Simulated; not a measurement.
One element of this relaxed crystal is hidden as X:

```
cell (Å)
  0.000 3.238 3.238
  3.238 0.000 3.238
  3.238 3.238 0.000
  X 0.2500 0.2500 0.2500
  X 0.7500 0.7500 0.7500
  Pt 0.0000 0.0000 0.0000
```

All-electron LAPW under PBE, scalar-relativistic and without spin polarisation, finds it within 0.01 GPa of zero pressure, with a formation energy of -0.47 eV/atom from the elements, no gap. The structure needn't be the ground state.

Which element is X?

In, which makes the crystal In₂Pt. Neighbours weren't tried against these numbers.

Time and hardware: of two timed runs behind this (inputs of 3 atoms), the shorter took 4.2 s of wall time and the longer 45 s, on 2 threads of Arm Neoverse V1. The hosts were shared, and the program was a development build.
